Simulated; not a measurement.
Zone-centre phonons of BaO at 2.2 GPa: input and output

All numbers below come from DFT LDA, scalar-relativistic, plane waves, PAW.

Launched with:
```bash
dft run input.yaml --threads 1 --pin off --max-ram 1228MiB --backend cpu --events-out ev --progress --plain --runs-dir out
```

Input (bare energies are in eV):
```yaml
crystal:
  lattice:
    - [0.0, 2.865, 2.865]
    - [2.865, 0.0, 2.865]
    - [2.865, 2.865, 0.0]
  atoms:
    - { symbol: Ba, position: [0.0, 0.0, 0.0] }
    - { symbol: O, position: [0.25, 0.25, 0.25] }
basis:
  ecutwfc: 420
kpoints:
  mp_grid: { grid: [8, 8, 8] }
hamiltonian:
  xc: lda
scf:
  occupations: { method: fixed }
output:
  eigenvalues: true
phonons:
  method: dfpt
  dielectric: true
  rigid_motions: translations
  eigenvectors: true
```

Results section of the output:
```
--- Phonons (Γ-DFPT): 2 representative perturbations + reference, on 95 of 512 k-points (Σ response iterations 7) ---
  k mesh reduced under 4 symmetry operations, with k and −k counted as one. Each operation leaves every solved perturbation unchanged. A smaller set is not considered because the run solves the response ...
  ASR residual: 3.053e-5 → 0.000e0 eV/Å²; symmetrization residual: 1.604e-6 eV/Å²
  ASR residual per site (eV/Å²): 1.50e-5 3.05e-5
  Γ frequencies (cm⁻¹): 0.00 0.00 0.00 304.55 304.55 304.55
  ε∞ (high-frequency dielectric tensor):
        4.045242     0.000000     0.000000
        0.000000     4.045242    -0.000000
        0.000000    -0.000000     4.045242
  ε⁰ (static dielectric tensor: ions relaxed, cell fixed):
        8.961679     0.000000    -0.000000
        0.000000     8.961679    -0.000000
        0.000000    -0.000000     8.961679
  ε⁰ − ε∞ (ionic part):
        4.916437     0.000000    -0.000000
        0.000000     4.916437    -0.000000
       -0.000000    -0.000000     4.916437
  softest optical mode at Γ: 304.55 cm⁻¹; the repairs (sum rule, projections) moved no ω² at Γ by more than (0.83 cm⁻¹)²
  Born effective charges Z* (e; rows j = field, columns β = displacement):
    site 0:
         2.49916    0.00000   -0.00000
         0.00000    2.49916   -0.00000
         0.00000   -0.00000    2.49916
    site 1:
        -2.49916   -0.00000    0.00000
        -0.00000   -2.49916    0.00000
         0.00000    0.00000   -2.49916
  Z* charge neutrality: 1.142e-5 e pre-enforcement
  k-mesh period / interband length: 32.4 Å / 1.28 Å = 25.32 at k = (0.0000, 0.0000, 0.0000), direct gap 3.747 eV — 14 or more, which is no proof of convergence
  optical modes at Γ without the LO–TO term, one row a degenerate level:
      ω (cm⁻¹) modes IR ((D/Å)²/amu)
        304.55      3            30.1674
  optical modes at Γ + LO–TO along q̂ = [1.0000, 0.0000, 0.0000]:
      ω (cm⁻¹) modes IR ((D/Å)²/amu)
        304.55      2            20.1116
        453.30      1            10.0558
  optical modes at Γ + LO–TO along q̂ = [0.0000, 1.0000, 0.0000]:
      ω (cm⁻¹) modes IR ((D/Å)²/amu)
        304.55      2            20.1116
        453.30      1            10.0558
  optical modes at Γ + LO–TO along q̂ = [0.0000, 0.0000, 1.0000]:
      ω (cm⁻¹) modes IR ((D/Å)²/amu)
        304.55      2            20.1116
        453.30      1            10.0558
```

Time: 16 s on 1 thread of Intel(R) Xeon(R) 6975P-C (Granite Rapids), on a shared host, peak memory 0.56 GiB.

The cell is the ideal cubic zincblende prototype; this isn't the usual structure of the compound. Spin–orbit coupling is left out, which matters for heavy elements.